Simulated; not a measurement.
## KVF3: relaxation

Run with:

```bash
dft run input.yaml --threads 2 --pin off --max-ram 4096MiB --backend cpu --events-out ev --progress --plain --runs-dir out
```

input.yaml:

```yaml
crystal:
  lattice:
    - [4.34288682, 0.0, 0.0]
    - [0.0, 4.34288682, 0.0]
    - [0.0, 0.0, 4.34288682]
  atoms:
    - { symbol: V, position: [0.0, 0.0, 0.0], spin: 2.0 }
    - { symbol: F, position: [0.5, 0.0, 0.0] }
    - { symbol: F, position: [0.0, 0.5, 0.0] }
    - { symbol: F, position: [0.0, 0.0, 0.5] }
    - { symbol: K, position: [0.5, 0.5, 0.5] }
kpoints:
  mp_grid: { grid: [6, 6, 6], shift: [0, 0, 0] }
magnetization:
  spin_polarized: true
scf:
  occupations: { method: fermi_dirac }
  lower_state_search: "off"
hamiltonian:
  pseudopotentials: { kind: paw }
  xc: pbe
  hubbard:
    sites: [{ species: V, l: d, u_eff: 5.17 }]
    projectors: all-electron-ortho-atomic
basis:
  ecutwfc: 420
  fft_grid_basis: typed
relax:
  max_steps: 40
  cell: { p_target: 0.0 }
  f_tol: 0.03
output:
  forces: true
  stress: true
  eigenvalues: true
  bader: true
  populations: true
  elf: true
  write_potential: true
  volumetric_format: npy
  dos:
    e_range: [-12, 8]
    de: 0.05
    projected: { site_lists: { F: [F], K: [K], V: [V] } }
checkpoint:
  read: saved_state
```

Origin of the cell: a known structure type with other elements, at an estimated volume, so it need not be a known compound.

The smearing width isn't typed, so it takes its default of 0.1 eV.

The saved state is a converged single point of the same cell, with its larger moments on V1 up.

Steps («new basis» is an SCF on plane waves selected anew at the same cell):

| step | ΔF (meV/atom) | max force component (eV/Å) | P (GPa) | volume (Å³) | SCF iterations | step was |
| --- | --- | --- | --- | --- | --- | --- |
| 1 | 0.0 | 0.000 | -3.68 | 81.91 | 9 | accepted |
| 2 | -13.4 | 0.000 | -1.19 | 78.25 | 7 | accepted |
| 3 | -15.6 | 0.000 | 0.11 | 76.61 | 6 | accepted |
| 4 | -15.5 | 0.000 | 0.00 | 76.74 | 5 | accepted |
| 5 | -13.5 | 0.000 | -0.30 | 76.74 | 6 | new basis |
| 6 | -13.8 | 0.000 | 0.01 | 76.38 | 5 | accepted |
| 7 | -13.6 | 0.000 | -0.01 | 76.38 | 6 | new basis |

Step 1, with forces in eV/Å:

```xyz
5
Lattice="4.343 0.000 0.000 0.000 4.343 0.000 0.000 0.000 4.343" Properties=species:S:1:pos:R:3:forces:R:3 pbc="T T T" step=1
V     0.000    0.000    0.000    0.000    0.000    0.000
F     2.171    0.000    0.000    0.000    0.000    0.000
F     0.000    2.171    0.000    0.000    0.000    0.000
F     0.000    0.000    2.171    0.000    0.000    0.000
K     2.171    2.171    2.171    0.000    0.000    0.000
```

Step 2, with forces in eV/Å:

```xyz
5
Lattice="4.277 0.000 0.000 0.000 4.277 0.000 0.000 0.000 4.277" Properties=species:S:1:pos:R:3:forces:R:3 pbc="T T T" step=2
V     0.000    0.000    0.000    0.000    0.000    0.000
F     2.139    0.000    0.000    0.000    0.000    0.000
F     0.000    2.139    0.000    0.000    0.000    0.000
F     0.000    0.000    2.139    0.000    0.000    0.000
K     2.139    2.139    2.139    0.000    0.000    0.000
```

Step 3, with forces in eV/Å:

```xyz
5
Lattice="4.247 0.000 0.000 0.000 4.247 0.000 0.000 0.000 4.247" Properties=species:S:1:pos:R:3:forces:R:3 pbc="T T T" step=3
V     0.000    0.000    0.000    0.000    0.000    0.000
F     2.124    0.000    0.000    0.000    0.000    0.000
F     0.000    2.124    0.000    0.000    0.000    0.000
F     0.000    0.000    2.124    0.000    0.000    0.000
K     2.124    2.124    2.124    0.000    0.000    0.000
```

Step 5, with forces in eV/Å:

```xyz
5
Lattice="4.250 0.000 0.000 0.000 4.250 0.000 0.000 0.000 4.250" Properties=species:S:1:pos:R:3:forces:R:3 pbc="T T T" step=5
V     0.000    0.000    0.000    0.000    0.000    0.000
F     2.125    0.000    0.000    0.000    0.000    0.000
F     0.000    2.125    0.000    0.000    0.000    0.000
F     0.000    0.000    2.125    0.000    0.000    0.000
K     2.125    2.125    2.125    0.000    0.000    0.000
```

Step 7, with forces in eV/Å:

```xyz
5
Lattice="4.243 0.000 0.000 0.000 4.243 0.000 0.000 0.000 4.243" Properties=species:S:1:pos:R:3:forces:R:3 pbc="T T T" step=7
V     0.000    0.000    0.000    0.000    0.000    0.000
F     2.121    0.000    0.000    0.000    0.000    0.000
F     0.000    2.121    0.000    0.000    0.000    0.000
F     0.000    0.000    2.121    0.000    0.000    0.000
K     2.121    2.121    2.121    0.000    0.000    0.000
```

- Free energy lowered by: 13.6 meV/atom
- Volume change: -6.76 %
- Final pressure: -0.01 GPa
- Relaxation steps listed: 7
- Site moments at the end (small spheres, which read low): V1 +2.3 μB
- Total moment: 3.00 μB

Caveats: the magnetic state was chosen at the start cell and may not be the lowest after relaxing; the relaxation held the start's symmetry, so the end may be a saddle point.

It ran for 46 s on 2 threads of Intel(R) Xeon(R) Platinum 8259CL CPU @ 2.50GHz (Skylake/Cascade Lake), on a shared host, peak memory 0.59 GiB, from a saved density.
